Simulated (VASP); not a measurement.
# C: NMR shieldings and orbital susceptibility, 5 variants

C, Fd-3m (no. 227), 2 atoms in the cell. PBE, GIPAW shieldings; PAW potentials C (PBE set).

| Cell | Shielding of C (ppm) | Orbital susceptibility (1e-6 cm³ per mole of cells) | Time (s) |
|---|---|---|---|
| volume = 0.94 | 145.1 | -9.9 | 159 |
| volume = 0.97 | 140.3 | -10.0 | 138 |
| as given | 135.4 | -10.0 | 134 |
| volume = 1.03 | 130.5 | -10.0 | 130 |
| volume = 1.06 | 125.6 | -10.1 | 140 |

Limits: The pGv and vGv forms of the susceptibility differ by more than 5 %, and the shieldings take over part of that uncertainty through the G = 0 term.

## Input of the first row

INCAR:
```
SYSTEM = C
  GGA = PE
  PREC = Accurate
  ENCUT = 650
  EDIFF = 1E-8
  LREAL = .False.
  LASPH = .True.
  ALGO = Normal
  NELM = 120
  LWAVE = .False.
  LCHARG = .False.
  LCHIMAG = .True.
  LNMR_SYM_RED = .True.
  NLSPLINE = .True.
  ISMEAR = 0
  SIGMA = 0.01
  KPAR = 2
```

KPOINTS:
```
k-points
0
Gamma
  11 11 11
```

POSCAR:
```
C
1.0
    0.0000000000      1.7469644787      1.7469644787
    1.7469644787      0.0000000000      1.7469644787
    1.7469644787      1.7469644787      0.0000000000
C
2
Direct
    0.7500000000      0.7500000000      0.7500000000
    0.5000000000      0.5000000000      0.5000000000
```

Commands:
```
cat potpaw_PBE.64/C/POTCAR > POTCAR
mpirun -np 2 vasp_std > vasp.out
```

VASP 6.6.1 took 159 s on 2 cores (AMD EPYC 7R43 (Zen 3)), a shared host.
